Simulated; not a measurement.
RuF₄: computed properties

All numbers below come from DFT PBE, scalar-relativistic, plane waves, PAW.

Settings: cutoff 420 eV, Γ-centred mesh 10×10×6 on the computed 5-atom cell, Gaussian smearing of 0.02 eV; no spin polarisation.

The structure is relaxed at this level of theory with its symmetry kept, and needn't be the ground state of this composition.

```
Ru F
1.0
     3.39528    0.00000    0.00000
     0.00000    3.39528    0.00000
     0.00000    0.00000    5.83767
Ru F
1 4
Direct
  0.00000 0.00000 0.00000
  0.50000 0.00000 0.19663
  0.00000 0.50000 0.80337
  0.50000 0.00000 0.80337
  0.00000 0.50000 0.19663
```

- Space group: P4/mmm (No. 123)
- Volume per atom: 13.46 Å³
- Formation energy from the elements' standard states (uncorrected): -1.477 eV/atom
- Kohn–Sham band gap: 0.45 eV, direct at A
- Orbital (Löwdin) character of the top 1 eV of the valence band: Ru 4d 77 %, F 2p 22 %
- Orbital (Löwdin) character of the lowest 1 eV of the conduction band: Ru 4d 67 %, F 2p 27 %
- Electron masses at the edge by direction of the standard setting (m_e; one valley, along these axes only; no spin-orbit coupling): x: 2.7, 0.56; y: 2.7, 0.56; z: 9.4, 9.4
- Hole masses at the edge by direction of the standard setting (m_e; one valley, along these axes only; no spin-orbit coupling): x: 5.3; y: 5.3; z: 17
- Bader charge by site (e): Ru (1 in the cell) 2.00, F (4 in the cell) -0.50

The cell holds layers, chains or molecules and no dispersion correction was added, so their binding is poorly described.

A magnetic start lost its moments in a first run, so spin was left out; other magnetic orders weren't tried.

The cell was found from a structure generator's guess, not taken from experiment. Kohn–Sham gaps at this level usually fall short of measured ones. Löwdin shares on free-atom orbitals overweight diffuse shells in the empty bands.

Wall-clock times with 5 atoms in the input, where recorded: PBE single point (2 runs), 14 s to 1.8 min each; PBE cell relaxation, 4.1 min. They ran on one thread of Intel Xeon at 2.5 GHz (Skylake/Cascade Lake). Launch command: `dft run input.yaml --threads 1 --pin off --max-ram 2560MiB --backend cpu --events-out ev --progress --plain --runs-dir out`. This isn't a like-for-like benchmark. The hosts were shared, and the program was a development build.
